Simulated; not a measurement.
All numbers below come from DFT PBE, scalar-relativistic, plane waves, PAW. The screen uses 420 eV, coarse Γ-centred meshes (up to 0.6 Å⁻¹ on the start cell), Gaussian smearing of 0.2 eV, tolerances of 0.08 eV/Å and 0.8 GPa and 16 steps at most, with the symmetry of each start kept. No spin polarisation. Energies are free energies per atom, good to about 0.1 eV/atom between metallic cells, end volumes are rough, and groups of ends are read at 0.1 Å.

Two trial cells of Ti₃AlB₃, not yet relaxed:

Cell 1.

```yaml
crystal:
  lattice:
    - [3.05000, 0.00000, 0.00000]
    - [-1.52500, 2.64138, 0.00000]
    - [0.00000, 0.00000, 10.10000]
  atoms:
    - { symbol: Ti, position: [0.33333, 0.66667, 0.31700] }
    - { symbol: Ti, position: [0.66667, 0.33333, 0.56500] }
    - { symbol: Ti, position: [0.33333, 0.66667, 0.00000] }
    - { symbol: Al, position: [0.00000, 0.00000, 0.78000] }
    - { symbol: B, position: [0.00000, 0.00000, 0.44000] }
    - { symbol: B, position: [0.66667, 0.33333, 0.15800] }
    - { symbol: B, position: [0.00000, 0.00000, 0.15800] }
```

Cell 2.

```yaml
crystal:
  lattice:
    - [-2.50437, 2.50437, 3.63289]
    - [2.50437, -2.50437, 3.63289]
    - [2.50437, 2.50437, -3.63289]
  atoms:
    - { symbol: Ti, position: [0.15963, 0.15963, 0.00000] }
    - { symbol: Ti, position: [0.78486, 0.28486, 0.50000] }
    - { symbol: Ti, position: [0.28486, 0.78486, 0.50000] }
    - { symbol: Al, position: [0.54431, 0.54431, 0.00000] }
    - { symbol: B, position: [0.08469, 0.58469, 0.50000] }
    - { symbol: B, position: [0.58469, 0.08469, 0.50000] }
    - { symbol: B, position: [0.76447, 0.76447, 0.00000] }
```

**Question.** Compare their energies before and after the relaxation.

**Answer.** As given, cell 1 is lower by 2.81 eV/atom. Relaxed, cell 1 is lower by 0.56 eV/atom, so the order holds. Cell 1 goes from P3m1 at 11.6 Å³/atom to P3m1 at 12.1 Å³/atom and gains 0.02 eV/atom. Cell 2 goes from I4mm at 13.0 Å³/atom to I4mm at 12.8 Å³/atom and gains 2.28 eV/atom. The closest pair in cell 1 goes from B–B at 1.76 Å to B–B at 1.78 Å. The closest pair in cell 2 goes from Ti–B at 1.45 Å to Ti–B at 2.12 Å. At the end: counting B atoms around Al and Ti (those within 1.25 times the shortest such distance or 1.15 times the sum of covalent radii; a plus sign parts nearer from farther groups; the shortest distance is added where it is long for a bond; a slash parts the counts of unlike sites), cell 1 has Ti 3/6/9, Al 2+3 from 3.5 Å and cell 2 has Ti 4/5, Al 5. Cell 1 holds B–B nets (shortest 1.78 Å); in cell 2 the shortest B–B distance is 3.11 Å.

Of two of the runs behind this (PBE cell relaxation; inputs of 7 atoms), the shorter needed 13 s of wall time and the longer 46 s, on one thread of Intel Xeon Platinum 8488C (Sapphire Rapids). Launch command: `dft run input.yaml --threads 1 --pin off --max-ram 2560MiB --backend cpu --events-out ev --progress --plain --runs-dir out`. The hosts were shared with other jobs. The program was a development build.
